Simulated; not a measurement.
Computed with an electronic-structure code, DFT PBE, scalar-relativistic, plane waves, PAW. Settings: cutoff 420 eV, Γ-centred meshes spaced at most about 0.3 Å⁻¹, and about 0.25 Å⁻¹ or finer for metals (2π included), Gaussian smearing. No spin polarisation.

These are static total energies at zero pressure.

Two relaxed structures of Lu2Si3P:

A.

Space group P-3m1 (No. 164). a = 3.462 Å, b = 3.462 Å, c = 11.310 Å, α = 90.00°, β = 90.00°, γ = 120.00°
```tsv
atom	site	symmetry	x	y	z
Lu	2d	3m.	0.3333	0.6667	0.6744
Si	1b	-3m.	0.0000	0.0000	0.5000
Si	2d	3m.	0.3333	0.6667	0.1299
P	1a	-3m.	0.0000	0.0000	0.0000
```

B.

Space group I4/mmm (No. 139). a = 5.404 Å, b = 5.404 Å, c = 9.407 Å, α = 90.00°, β = 90.00°, γ = 90.00°
```
atom  site  symmetry       x       y       z
  Lu    4c      mmm.  0.0000  0.5000  0.0000
  Si    4e       4mm  0.0000  0.0000  0.2539
  Si    2b     4/mmm  0.5000  0.5000  0.0000
   P    2a     4/mmm  0.0000  0.0000  0.0000
```

Question: Which is lower in energy, and by how much?

Answer: A is lower, by 89 meV/atom. A has space group P-3m1 (No. 164), 19.6 Å³/atom and no gap on its mesh; B has space group I4/mmm (No. 139), 22.9 Å³/atom and no gap. Counting Lu or Si atoms around P (for each partner element, those within 1.25 times its shortest distance or 1.15 times the sum of covalent radii, where it is the nearest in units of that sum or under 1.3; a plus sign parts groups by distance over the sum of covalent radii), A has P 6 and B has P 4+2. B holds Si–Si units of three or more atoms (shortest 2.31 Å); in A the shortest Si–Si distance is 3.46 Å. The denser one is the lower, and pressure would at first widen the difference. In A, Lu is surrounded by 3 Si at 2.81 Å, 3 Si at 2.98 Å and 6 Lu at 3.46 Å; Si on a site of symmetry -3m has 6 Lu at 2.81 Å and 6 Si at 3.46 Å; P has 6 Si at 2.48 Å; 1 more site not described. In B, Lu has 2 P at 2.70 Å and 2 Si at 2.70 Å; Si on a site of symmetry 4mm is surrounded by 1 Si at 2.31 Å and 1 P at 2.39 Å; around P lie 2 Si at 2.39 Å and 4 Lu at 2.70 Å; 1 more site not described. Both come from invented guesses. The lowest form computed isn't among them: it has space group P-6m2 (No. 187), 18.2 Å³/atom and lies 0.30 eV/atom below the best shown.

Cells relaxed within their symmetry can be saddle points. Some candidate types were left out of the draw beforehand, so a known form may be missing.
